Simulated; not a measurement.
# GeF$_{2}$: from a first guess to the relaxed fluorite type

First guess:

```xyz
3
Lattice="0.0000 2.5553 2.5553 2.5553 0.0000 2.5553 2.5553 2.5553 0.0000" Properties=species:S:1:pos:R:3 pbc="T T T"
Ge    0.0000    0.0000    0.0000
F     1.2777    1.2777    1.2777
F     3.8330    3.8330    3.8330
```

Level of theory: DFT, PBE, PAW with the program's default frozen-core files, scalar-relativistic.

Cell and atoms relax within the symmetry of the start on a 11×11×11 k mesh with 0.03 eV Fermi–Dirac smearing.

The start is built from a prototype, known or not as a phase of this compound; the cutoff is 420 eV.

(1) What is the pressure of the first guess?

(2) What does it relax to?

(3) How much energy does the relaxation release?

Answers

(1) 34.5 GPa.

(2) a = 5.541 Å, b = 5.541 Å, c = 5.541 Å, α = 90.00°, β = 90.00°, γ = 90.00° (conventional cell), 14.18 Å³ per atom:
```
CELL_PARAMETERS angstrom
0.00000 2.77039 2.77039
2.77039 0.00000 2.77039
2.77039 2.77039 0.00000
ATOMIC_POSITIONS crystal
Ge 0.00000 0.00000 0.00000
F 0.25000 0.25000 0.25000
F 0.75000 0.75000 0.75000
```

(3) 264 meV/atom.

Run time: the run behind this (3 atoms in its input) took 18 s of wall time on one thread (processor not recorded). Command: `dft run input.yaml --threads 1 --pin off --max-ram 3072MiB --backend cpu --events-out ev --progress --plain --runs-dir out`. The program was a development build.
